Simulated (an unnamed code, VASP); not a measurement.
TiSe in VASP and in the unnamed code

INCAR

```
SYSTEM = TiSe
PREC = Accurate
ENCUT = 520
EDIFF = 1E-7
ISMEAR = 0
SIGMA = 0.05
LREAL = .False.
LASPH = .True.
NELM = 100
ALGO = Normal
ISIF = 2
LWAVE = .False.
LCHARG = .False.
ISPIN = 2
MAGMOM = 1.13 0
LORBIT = 11
LMAXMIX = 4
LDAU = .True.
LDAUTYPE = 2
LDAUL = 2 -1
LDAUU = 4 0
LDAUJ = 0 0
LDAUPRINT = 1
GGA = PS
```

KPOINTS

```
Automatic mesh
0
Gamma
  5 5 5
  0 0 0
```

The input POSCAR:

```
TiSe
1.0
    0.0000000000      3.1030036500      3.1030036500
    3.1030036500      0.0000000000      3.1030036500
    3.1030036500      3.1030036500      0.0000000000
Ti Se
1 1
Direct
    0.0000000000      0.0000000000      0.0000000000
    0.2500000000      0.2500000000      0.2500000000
```

input.yaml

```yaml
crystal:
  lattice:
    - [0.0, 3.10300365, 3.10300365]
    - [3.10300365, 0.0, 3.10300365]
    - [3.10300365, 3.10300365, 0.0]
  atoms:
    - { symbol: Ti, position: [0.0, 0.0, 0.0], spin: 1.13 }
    - { symbol: Se, position: [0.25, 0.25, 0.25] }
hamiltonian:
  xc: pbesol
  pseudopotentials: { kind: paw }
  hubbard: { sites: [{ species: Ti, l: d, u_eff: 4.0 }] }
magnetization:
  spin_polarized: true
kpoints:
  mp_grid: { grid: [5, 5, 5] }
scf:
  occupations: { method: gaussian, width: 0.05 }
output:
  forces: true
  stress: true
  eigenvalues: true
```

The cell comes from a database or a generator and needn't be the stable form of this composition.

Alike in both runs: task single point; functional PBEsol; k mesh 5 × 5 × 5; occupations gaussian, width 0.05 eV; collinear spin, random start; Hubbard terms Ti d U = 4 eV.

|  | VASP | unnamed code |
| --- | --- | --- |
| version | VASP 6.6.1 | unnamed code |
| potentials or method | VASP PAW PBE potentials, release 64 (Ti_sv, Se) | unnamed-code PAW |
| plane-wave cutoff (eV) | 520 | 420 |
| valence electrons in the cell | 18 | 28 |

|  | VASP | unnamed code | unnamed code less VASP |
| --- | --- | --- | --- |
| gap on the k mesh at the Fermi level (eV) | 1.02 | 1.64 | +0.624 |
| least direct gap on the mesh (eV) | 1.16 | 2.28 | +1.122 |
| pressure (GPa) | -2.1 | -1.5 | +0.63 |
| net moment per atom (μB) | 1.00 | 1.00 | 0.000 |
| size of the moment on the site where the two differ most (μB) | 1.70 | 1.64 | -0.059 |

Site moments also hang on the region over which each program counts them. The programs project onto different local orbitals, so the same U acts differently. The two sets of potentials don't hold the same shells in valence.

Caveats: the PAW data sets were made with another functional, which shifts forces and pressure a little (VASP); an odd mesh through Γ misses points on the zone boundary, where band edges often lie (VASP); the magnetic or orbital state may not be the lowest (unnamed code); odd divisions of the mesh miss points on the zone boundary, where band edges often lie, so the gap on the mesh can be too wide (unnamed code); the PAW data sets come from PBE, with cores solved anew for the run's functional, which leaves a small shift of forces and pressure (unnamed code). The state reached can hang on the start; a lower one may exist.

Time and hardware:

- unnamed code: 8.9 s of wall time on 2 threads of an Arm Neoverse V1, started by `dft run input.yaml --threads 2 --pin off --max-ram 5632MiB --backend cpu --events-out ev --progress --plain --runs-dir out`.

Each time is that of a single run on a shared host, so it is rough. A run may also have computed things that aren't shown. The unnamed code was a development build.
